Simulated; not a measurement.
## In4As3N (ordering on wurtzite) by several functionals

All numbers come from a plane-wave code. These are computed values for a non-magnetic cell that may be hypothetical; none is a measurement.

Structure: In4As3N as one 8-atom ordering (Cm) on the wurtzite lattice, at its r2SCAN minimum. The symmetry is Cm (No. 8, monoclinic); a = 15.259 Å, b = 4.125 Å, c = 7.115 Å, β = 117.7° in the conventional setting, 24.79 Å³ an atom. N is surrounded by 4 In at 2.22–2.36 Å; As is surrounded by 4 In at 2.56–2.68 Å; In is surrounded by 1 N at 2.22 Å and 3 As at 2.60–2.66 Å; In is surrounded by 1 N at 2.22 Å and 3 As at 2.62–2.68 Å; As is surrounded by 4 In at 2.57–2.71 Å; As is surrounded by 4 In at 2.57–2.66 Å; In is surrounded by 4 As at 2.56–2.57 Å; In is surrounded by 2 N at 2.36 Å and 2 As at 2.65–2.71 Å.

```
N As In
1.0
     7.64355   -2.06247    0.01815
     7.64355    2.06247    0.01815
    -3.34071    0.00000    6.28240
N As In
1 3 4
Direct
  0.00051 0.00051 0.66234
  0.74264 0.74264 0.06998
  0.49707 0.49707 0.16943
  0.26115 0.26115 0.59679
  0.16489 0.16489 0.82545
  0.94002 0.94002 0.31102
  0.68758 0.68758 0.35930
  0.45614 0.45614 0.75570
```

Band edges at fixed r2SCAN geometry:
```csv
level,k mesh,gap (eV),kind,edges,least direct gap (eV)
PBE,6×6×4,none (overlap 0.10),–,–,–
PBE+SOC,6×6×4,none (overlap 0.02),–,–,–
r2SCAN,6×6×4,none (overlap 0.03),–,–,–
```
All runs use a smearing of 0.02 eV.
Wave cutoffs: 420 eV, 500 eV (r2SCAN).
Points off the special ones are mesh points or PBE's searched band edges, reused at the other levels.

r2SCAN gives no gap: the lowest nominally empty band dips 0.03 eV below the top of the last filled one (its bottom at L₂–Γ (0.80 of the way from L₂), the top at Γ), so the cell is a metal or semimetal at this level. With PBE+SOC the bands overlap by 0.02 eV (counted from 1, band 102 peaks at Γ and band 103 bottoms out at L₂–Γ (0.80 of the way from L₂)): no gap.

No level opens a gap, but no hybrid is among them, and semilocal functionals can close a real gap.

Only the levels marked +SOC include spin-orbit coupling.

Timing: 5 timed runs behind this (inputs of 8 atoms) took 25 s to 2.5 min of wall time each (median 1.9 min), on 4 threads of Arm Neoverse V2. For example: PBE band structure, 25 s; r2SCAN single point, 38 s; PBE relaxation, 1.9 min; r2SCAN relaxation, 2.1 min. Launch command: `dft run input.yaml --threads 4 --pin off --max-ram 6451MiB --backend cpu --events-out ev --progress --plain --runs-dir out`. Each time covers all that its run computed. The hosts were shared, and the program was a development build.
